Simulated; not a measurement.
# Calculated 91Zr NMR of the central transition for ZrO2

Cell: a diffraction structure from the COD, its atoms then relaxed with PBE in this cell.

```cif
data_ZrO2
_symmetry_space_group_name_H-M 'P2_1/c'
_symmetry_Int_Tables_number 14
_cell_length_a 5.1473
_cell_length_b 5.2088
_cell_length_c 5.3166
_cell_angle_alpha 90.000
_cell_angle_beta 99.206
_cell_angle_gamma 90.000
loop_
_atom_site_label
_atom_site_type_symbol
_atom_site_symmetry_multiplicity
_atom_site_Wyckoff_symbol
_atom_site_fract_x
_atom_site_fract_y
_atom_site_fract_z
Zr Zr 4 e 0.2767 0.0422 0.2097
O5 O 4 e 0.0707 0.3367 0.3409
O9 O 4 e 0.4481 0.7578 0.4792
```

One atom of each set is listed.

Level of theory: DFT, PBEsol, plane waves and PAW (field gradients read without the response of the frozen cores, which leaves them typically 4 to 6 % off), scalar-relativistic, 420 eV cutoff, Γ-centred 5×5×4 k-points, Fermi–Dirac smearing 0.02 eV.

91Zr has I = 5/2 and Q = -176.0 mb (Pyykkö 2018); at 18.8 T its Larmor frequency is ν₀ = 74.7 MHz. Only the quadrupole interaction is simulated: positions count from each site's isotropic chemical shift, and shift anisotropy, dipolar and J coupling are left out.

Task: What does the 91Zr spectrum (static powder) show for each site?

Result: 

```json
{"site": "Zr", "first shell": "7 O at 2.05–2.25 Å", "C_Q (MHz)": "-23.1", "η": "0.12", "P_Q (MHz)": "23.2", "δ_QIS (ppm)": "-578", "breadth (kHz)": "248"}
```

δ_QIS = −(ν_Q²/30ν₀²)[I(I+1) − 3/4](1 + η²/3) × 10⁶ ppm with ν_Q = 3|C_Q|/[2I(2I−1)]; it falls as 1/B₀² in ppm, and the breadth as 1/B₀ in kHz.

Without spin–orbit coupling (the program notes it for Zr) the gradients can shift by some per cent, and by up to a factor of two, as the program warns.

Run time: the run behind this (12 atoms in its input) took 6 s of wall time on one thread of AMD EPYC 9R45 (Zen 5), with a peak memory of 0.56 GiB. The command was `dft run input.yaml --threads 1 --pin off --max-ram 3072MiB --backend cpu --events-out ev --progress --plain --runs-dir out`. The host was shared with other jobs. The program was a development build.
